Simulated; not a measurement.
All numbers below come from an electronic-structure code, DFT PBE, scalar-relativistic, plane waves, PAW, and for the lanthanide a 4f-in-core norm-conserving potential. Settings: cutoff 690 eV, Γ-centred meshes spaced at most about 0.3 Å⁻¹, and about 0.25 Å⁻¹ or finer for metals (2π included), Gaussian smearing. No spin polarisation.

Each guess is relaxed in cell and atoms at zero pressure, on a coarse mesh first where it starts far from rest and then on a converged one. The steps can't lower the symmetry of the start, but it can rise. Energies are static (0 K, no zero-point motion).

Two unrelaxed guesses for SmF:

Guess 1.

```cif
data_structure
_symmetry_space_group_name_H-M 'P-6m2'
_symmetry_Int_Tables_number 187
_cell_length_a 4.1189
_cell_length_b 4.1189
_cell_length_c 2.9673
_cell_angle_alpha 90.000
_cell_angle_beta 90.000
_cell_angle_gamma 120.000
_cell_volume 43.60
loop_
_atom_site_label
_atom_site_type_symbol
_atom_site_symmetry_multiplicity
_atom_site_Wyckoff_symbol
_atom_site_fract_x
_atom_site_fract_y
_atom_site_fract_z
_atom_site_occupancy
Sm1 Sm 1 f 0.66667 0.33333 0.50000 1
F1 F 1 a 0.00000 0.00000 0.00000 1
```

Guess 2.

```cif
data_structure
_symmetry_space_group_name_H-M 'P6mm'
_symmetry_Int_Tables_number 183
_cell_length_a 3.1072
_cell_length_b 3.1072
_cell_length_c 4.7078
_cell_angle_alpha 90.000
_cell_angle_beta 90.000
_cell_angle_gamma 120.000
_cell_volume 39.36
loop_
_atom_site_label
_atom_site_type_symbol
_atom_site_symmetry_multiplicity
_atom_site_Wyckoff_symbol
_atom_site_fract_x
_atom_site_fract_y
_atom_site_fract_z
_atom_site_occupancy
Sm1 Sm 1 a 0.00000 0.00000 0.86583 1
F1 F 1 a 0.00000 0.00000 0.35687 1
```

Question: Do they relax into the same structure? If not, which is lower?

Answer: No. Guess 2 ends lower, by 0.31 eV/atom. Guess 1: P-6m2 at 21.8 Å³/atom → P-6m2 (tungsten carbide type) at 19.0 Å³/atom; Guess 2: P6mm at 19.7 Å³/atom → P6/mmm at 27.4 Å³/atom. Counting F atoms around Sm (those within 1.25 times the shortest such distance or 1.15 times the sum of covalent radii, 1.27 where that leaves under three), the end of guess 1 has Sm 6 and the end of guess 2 has Sm 2. End of guess 1. Conventional cell: a = 3.373 Å, c = 3.854 Å. Sm has 6 F at 2.74 Å; F has 6 Sm at 2.74 Å. End of guess 2. Conventional cell: a = 3.767 Å, c = 4.465 Å. Sm is surrounded by 2 F at 2.23 Å; around F lie 2 Sm at 2.23 Å.

Cells without such a test can be saddle points. Shaken at random and relaxed again, the end of guess 1 falls into a cell with space group Cmmm (No. 65), 196 meV/atom lower, so it is a saddle point or a shallow minimum.

The lanthanide is trivalent by construction, without f bands, f moments or other valences.
